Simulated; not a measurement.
## How an unstable OsC2 structure lowers its energy

All numbers below come from DFT r2SCAN, scalar-relativistic, plane waves, PAW. Settings: cutoff 500 eV, Γ-centred meshes no coarser than 0.19 Å⁻¹ for metals and 0.3 Å⁻¹ for insulators (2π included), Gaussian smearing.

The start was the cuprite type (Pn-3m, No. 224), relaxed within its symmetry. A cell of 6 atoms (1 times the primitive one) was then disturbed at random, relaxed without symmetry and relaxed once more on a fine mesh. The k mesh leaves about 4 meV/atom of noise in metals. Spin–orbit coupling is left out.

Before:

Space group Pn-3m:1 (No. 224). a = 4.340 Å, b = 4.340 Å, c = 4.340 Å, α = 90.00°, β = 90.00°, γ = 90.00°
```
atom site symmetry x y z
  Os    2a      -43m  0.0000  0.0000  0.0000
   C    4b      .-3m  0.2500  0.2500  0.2500
```

After:

Space group Cmme (No. 67). a = 5.243 Å, b = 6.981 Å, c = 4.248 Å, α = 90.00°, β = 90.00°, γ = 90.00°
```csv
atom,site,symmetry,x,y,z
Os,4g,mm2,0.5000,0.7500,0.6884
C,4d,2/m..,0.5000,0.0000,0.5000
C,4e,.2/m.,0.2500,0.2500,0.0000
```

Question: Is this a distortion of the same structure or a reconstruction, and what lowers the energy?

Answer: A distortion: the Os–C network is kept, and Pn-3m (No. 224) becomes Cmme (No. 67). Os–Os bonds form, at 3.07 Å where the closest pair was 3.76 Å apart.

Question: What does it gain?

Answer: 156 meV/atom, with the volume going from 13.63 to 12.96 Å³/atom. Against the elements the energy goes from 1.66 to 1.51 eV/atom, so the compound stays hypothetical.

Cost: 4 runs of about 14 core-minutes in all, on Arm Neoverse V2 (shared hosts).